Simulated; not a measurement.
**Al (Al (111), 3 layers): a single-point run**

The task is a single-point run on Al (Al (111), 3 layers). The structure is shown as the input types it.

Program: an electronic-structure code. Level of theory: DFT, PBE, all-electron LAPW, scalar-relativistic (as first typed). These are calculated values, not measurements.

### 1 The system as given

The structure is trigonal, space group P-3m1 (No. 164). Conventional cell: a = 2.286 Å, b = 2.286 Å, c = 16.533 Å, α = 90.00°, β = 90.00°, γ = 120.00°. Al (site symmetry 3m) is surrounded by 9 Al at 2.29 Å. Al (site symmetry -3m) has 12 Al at 2.29 Å as nearest neighbours.

Structure file:

```xyz
3
Lattice="2.2860 0.0000 0.0000 -1.1430 1.9797 0.0000 0.0000 0.0000 16.5330" Properties=species:S:1:pos:R:3 pbc="T T T"
Al    0.0000    0.6599    6.4000
Al    0.0000    1.9797    8.2665
Al    1.1430    1.3198   10.1330
```

### 2 The run

Input file input.yaml:

```yaml
crystal:
  lattice:
    - [2.28598829, 0.0, 0.0]
    - [-1.14299415, 1.97972394, 0.0]
    - [0.0, 0.0, 16.53304]
  atoms:
    - { symbol: Al, position: [0.1666666665, 0.3333333335, 0.3871047536] }
    - { symbol: Al, position: [0.5000000005, 0.9999999995, 0.4999999997] }
    - { symbol: Al, position: [0.8333333335, 0.6666666665, 0.6128952464] }
kpoints:
  mp_grid: { grid: [16, 16, 1] }
scf:
  occupations: { method: fermi_dirac, width: 0.08 }
  max_iter: 50
hamiltonian:
  xc: pbe
  pseudopotentials: { kind: all_electron, lapw: { basis_error: 0.001 } }
output:
  forces: true
  stress: true
  eigenvalues: true
  populations: true
efield:
  axis: 3
  amplitude: 0
  dipole_correction: true
```

Started as:

```
$ dft run input.yaml --threads 1 --pin off --max-ram 3584MiB --backend cpu --events-out ev --progress --plain --runs-dir out
```

What happens when this is run?

This run ends as converged, with warnings (vacuum density over bound). It gives a largest force of 5.9 eV/Å, which is large; a structure far from rest gives such values too, whatever the setting.

The structure is squeezed far below its natural size. The shortest distance in the input is 2.29 Å, between atoms 1 (Al) and 2 (Al).

Fix: use the intended lattice or bond lengths.

Run times: of two timed runs behind this (inputs of 3 atoms), the shorter took 6.8 s of wall time and the longer 21 s, on one thread of Arm Neoverse V1. The hosts were shared with other jobs. The program was a development build.
